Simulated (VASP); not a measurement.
# Cr3B4 (P6/mmm) in VASP: further runs, part 2 of 3

VASP 6.6.1.

## Step 3: Relaxation of cell and atoms, PBE, collinear spin, ferromagnetic start

This run uses another cell than the first one, of 10.32 Å³/atom, 0.918 times its volume.

Input file INCAR:

```
PREC     = Normal         # precision mode
ENCUT    = 520            # plane-wave cutoff, eV
EDIFF    = 1E-4           # SCF threshold, eV
ISMEAR   = 0              # smearing method
SIGMA    = 0.15           # smearing width, eV
LREAL    = F              # projectors in reciprocal space
LASPH    = T              # aspherical terms in the spheres
NELM     = 60             # most SCF steps
ALGO     = Fast           # electronic algorithm
ISIF     = 3              # what is computed and relaxed
LWAVE    = F              # write WAVECAR
LCHARG   = F              # write CHGCAR
ISPIN    = 2              # spin polarisation
MAGMOM   = 3 3 3 0 0 0 0  # initial moments
LORBIT   = 11             # projections on sites
LMAXMIX  = 4              # l up to which the mixer works
GGA      = PE             # functional
IBRION   = 2              # ionic algorithm
NSW      = 24             # ionic steps
EDIFFG   = -0.08          # ionic threshold
KPAR     = 4
```

Input file KPOINTS:

```
Automatic mesh
0
Gamma
  4 4 4
```

Input file POSCAR:

```
Cr3B4
1.0
    4.1651005800      0.0000000000      0.0000000000
    0.0000000000      4.1651005800      0.0000000000
    0.0000000000      0.0000000000      4.1651005800
Cr B
3 4
Direct
    0.0000000000      0.0000000000      0.5000000000
    0.5000000000      0.0000000000      0.0000000000
    0.0000000000      0.5000000000      0.0000000000
    0.2842946100      0.7157053900      0.2842946100
    0.7157053900      0.2842946100      0.2842946100
    0.2842946100      0.2842946100      0.7157053900
    0.7157053900      0.7157053900      0.7157053900
```

Potentials or basis: VASP PAW PBE potentials, release 64 (Cr_pv, B).

Launch:

```sh
$ cat potpaw_PBE.64/Cr_pv/POTCAR potpaw_PBE.64/B/POTCAR > POTCAR
$ mpirun -np 4 vasp_std > vasp.out
```

OUTCAR:

```text
PREC = Normal
   ENCUT = 520
   EDIFF = 1E-4
   ISMEAR = 0
   LREAL = F
   LASPH = T
   NELM = 60
   ISIF = 3
   ISPIN = 2
   LORBIT = 11
   GGA = PE
   IBRION = 2
   NSW = 24
   EDIFFG = -0.08

 ion  position               nearest neighbor table
   1  0.000  0.000  0.500-   4 1.90   5 1.90   6 1.90   7 1.90   2 2.95   3 2.95   2 2.95   3 2.95
                             3 2.95   3 2.95   2 2.95   2 2.95
   2  0.500  0.000  0.000-   4 1.90   5 1.90   6 1.90   7 1.90   1 2.95   3 2.95   1 2.95   3 2.95
                             1 2.95   3 2.95   1 2.95   3 2.95
   3  0.000  0.500  0.000-   4 1.90   5 1.90   6 1.90   7 1.90   1 2.95   2 2.95   1 2.95   1 2.95
                             2 2.95   1 2.95   2 2.95   2 2.95
   4  0.284  0.716  0.284-   1 1.90   2 1.90   3 1.90
   5  0.716  0.284  0.284-   1 1.90   2 1.90   3 1.90
   6  0.284  0.284  0.716-   1 1.90   2 1.90   3 1.90
   7  0.716  0.716  0.716-   1 1.90   2 1.90   3 1.90

  LATTYP: Found a simple cubic cell.
[... 428 lines left out ...]
      6     -35.1011      1.00000
[... 349 lines left out ...]
     32      10.9434      0.00000
     33      13.2454      0.00000
 Fermi energy:         8.1324472980

 spin component 2

 k-point     1 :       0.0000    0.0000    0.0000
  band No.  band energies     occupation
      1     -34.1825      1.00000
      2     -34.1825      1.00000
      3     -34.1825      1.00000
      4     -34.1104      1.00000
      5     -34.1104      1.00000
      6     -34.1104      1.00000
[... 383 lines left out ...]
  FREE ENERGIE OF THE ION-ELECTRON SYSTEM (eV)
  ---------------------------------------------------
  free  energy   TOTEN  =       -51.4084076454 eV

  energy  without entropy=      -51.3379046364  energy(sigma->0) =      -51.37315614

 reached required accuracy - stopping structural energy minimisation

 total charge

# of ion       s       p       d       tot
------------------------------------------
    1        0.344   6.335   4.243  10.922
    2        0.344   6.335   4.243  10.922
    3        0.344   6.335   4.243  10.922
    4        0.738   1.252   0.000   1.990
    5        0.738   1.252   0.000   1.990
    6        0.738   1.252   0.000   1.990
    7        0.738   1.252   0.000   1.990
--------------------------------------------------
tot          3.983  24.014  12.729  40.726

 magnetization (x)

# of ion       s       p       d       tot
------------------------------------------
    1        0.006   0.021   1.039   1.066
    2        0.006   0.021   1.039   1.066
    3        0.006   0.021   1.039   1.066
    4       -0.007  -0.013   0.000  -0.020
    5       -0.007  -0.013   0.000  -0.020
    6       -0.007  -0.013   0.000  -0.020
    7       -0.007  -0.013   0.000  -0.020
--------------------------------------------------
tot         -0.008   0.012   3.117   3.120
```

OSZICAR:

```text
N       E                     dE             d eps       ncg     rms          rms(c)
DAV:   1     0.535016586497E+03    0.53502E+03   -0.26407E+04  1336   0.159E+03
DAV:   2    -0.155654648901E+02   -0.55058E+03   -0.53268E+03  1320   0.479E+02
[... 161 lines left out ...]
       N       E                     dE             d eps       ncg     rms          rms(c)
DAV:   1    -0.514562170036E+02   -0.55713E-01   -0.82299E-01  1400   0.826E+00    0.190E+00
RMM:   2    -0.514497431472E+02    0.64739E-02   -0.58404E-01  1325   0.502E+00    0.169E+00
RMM:   3    -0.514089225992E+02    0.40821E-01   -0.10058E-01  1320   0.253E+00    0.216E-01
RMM:   4    -0.514084428889E+02    0.47971E-03   -0.58585E-03  1305   0.374E-01    0.157E-01
RMM:   5    -0.514084076454E+02    0.35243E-04   -0.98971E-04  1176   0.140E-01
  16 F= -.51408408E+02 E0= -.51373156E+02  d E =-.391679E-02  mag=     3.3328
```

CONTCAR:

```text
Cr3B4
   1.00000000000000
     4.0533305899430934   -0.0000000000000000   -0.0000000000000000
     0.0000000000000000    4.0533305899430934    0.0000000000000000
    -0.0000000000000000    0.0000000000000000    4.0533305899430943
  Cr              B
     3     4
Direct
     0.0000000000000000    0.0000000000000000    0.5000000000000000
     0.5000000000000000    0.0000000000000000    0.0000000000000000
     0.0000000000000000    0.5000000000000000    0.0000000000000000
     0.3486857768626725    0.6513142231373278    0.3486857768626725
     0.6513142231373278    0.3486857768626725    0.3486857768626725
     0.3486857768626725    0.3486857768626724    0.6513142231373278
     0.6513142231373278    0.6513142231373278    0.6513142231373278

  0.00000000E+00  0.00000000E+00  0.00000000E+00
  0.00000000E+00  0.00000000E+00  0.00000000E+00
  0.00000000E+00  0.00000000E+00  0.00000000E+00
  0.00000000E+00  0.00000000E+00  0.00000000E+00
  0.00000000E+00  0.00000000E+00  0.00000000E+00
  0.00000000E+00  0.00000000E+00  0.00000000E+00
  0.00000000E+00  0.00000000E+00  0.00000000E+00
```

Wall time 1.8 min (4 MPI ranks of Intel Xeon Platinum 8259CL at 2.50GHz (Skylake/Cascade Lake), shared host); peak memory 0.17 GiB.

Results:

- Free energy: -51.4084 eV
- Relaxed volume: 9.51 Å³/atom
- Relaxed cell: a = 4.053 Å, b = 4.053 Å, c = 4.053 Å, α = 90.00°, β = 90.00°, γ = 90.00°
- Space group after relaxing (to 0.05 Å): P-43m (No. 215)
- Energy gained by relaxing: 742.1 meV/atom
- Ionic steps: 16
- Pressure after relaxing: 0.4 GPa
- Largest force after relaxing: 0.043 eV/Å
- Band gap on the k mesh: none (metal or under the smearing width)
- Net moment: 3.33 μB per cell
- Site moments: Cr +1.07; B -0.02 μB
- Valence electrons inside the program's atomic spheres: Cr 10.92; B 1.99

Forces in eV/Å, atoms in the order of the input:
```
Cr   0.000  0.000  0.000
Cr   0.000  0.000  0.000
Cr   0.000  0.000  0.000
B   -0.025  0.025 -0.025
B    0.025 -0.025 -0.025
B   -0.025 -0.025  0.025
B    0.025  0.025  0.025
```

The path:
| step | energy change (eV) | largest force (eV/Å) | pressure (GPa) | volume (Å³) |
| --- | --- | --- | --- | --- |
| 1 | 0.0000 | 3.0433 | 17.53 | 72.26 |
| 2 | -0.9676 | 1.4057 | -19.65 | 84.72 |
| 3 | -1.0719 | 1.6817 | -12.61 | 81.35 |
| 4 | -2.6389 | 2.5237 | -16.36 | 77.16 |
| 5 | 0.3284 | 17.6617 | 37.07 | 65.46 |
| 6 | -3.2520 | 2.7030 | -15.07 | 75.37 |
| 7 | -5.0857 | 0.0051 | -8.96 | 70.30 |
| 8 | -5.0824 | 0.7883 | -6.56 | 69.78 |
| 9 | -5.0922 | 0.3174 | -7.29 | 70.09 |
| 10 | -5.1352 | 0.7151 | 5.56 | 64.62 |
| 11 | -5.1906 | 0.2696 | -0.76 | 66.78 |
| 12 | -5.1907 | 0.2460 | -0.70 | 66.87 |
| 13 | -5.1815 | 0.0759 | -3.25 | 67.81 |
| 14 | -5.1907 | 0.2292 | -1.36 | 66.94 |
| 15 | -5.1867 | 0.3925 | 2.24 | 66.16 |
| 16 | -5.1946 | 0.0435 | 0.37 | 66.59 |

Final structure:
```
Cr B
1.0
     4.05333    0.00000    0.00000
     0.00000    4.05333    0.00000
     0.00000    0.00000    4.05333
Cr B
3 4
Cartesian
  0.0000 0.0000 2.0267
  2.0267 0.0000 0.0000
  0.0000 2.0267 0.0000
  1.4133 2.6400 1.4133
  2.6400 1.4133 1.4133
  1.4133 1.4133 2.6400
  2.6400 2.6400 2.6400
```

Levels at points of the mesh, in eV from the Fermi level:
Spin up:
```
           k point  band 23  band 24  band 25  band 26  band 27  band 28  band 29  band 30
(0.00, 0.00, 0.00)    -0.87     0.19     0.19     0.94     1.37     1.37     1.37     3.04
(0.50, 0.00, 0.00)    -0.57    -0.57    -0.48     0.22     0.22     0.45     1.38     2.20
(0.50, 0.50, 0.00)    -0.91    -0.58    -0.58    -0.32     0.16     0.99     0.99     2.23
(0.50, 0.50, 0.50)    -0.88    -0.88    -0.88    -0.32     1.13     1.13     1.13     2.81
```
Spin down:
| k point | band 20 | band 21 | band 22 | band 23 | band 24 | band 25 |
| --- | --- | --- | --- | --- | --- | --- |
| (0.00, 0.00, 0.00) | -1.86 | -0.21 | -0.21 | -0.21 | 1.57 | 1.57 |
| (0.50, 0.00, 0.00) | -1.40 | -0.07 | 0.08 | 0.08 | 0.17 | 0.67 |
| (0.50, 0.50, 0.00) | -0.80 | -0.39 | -0.31 | -0.15 | 0.69 | 0.70 |
| (0.50, 0.50, 0.50) | -0.37 | -0.37 | -0.37 | 0.13 | 0.37 | 0.37 |

Caveat: the k mesh is coarse (spacing up to 0.38 Å⁻¹), so the values aren't converged.

[end of part 2 of 3]
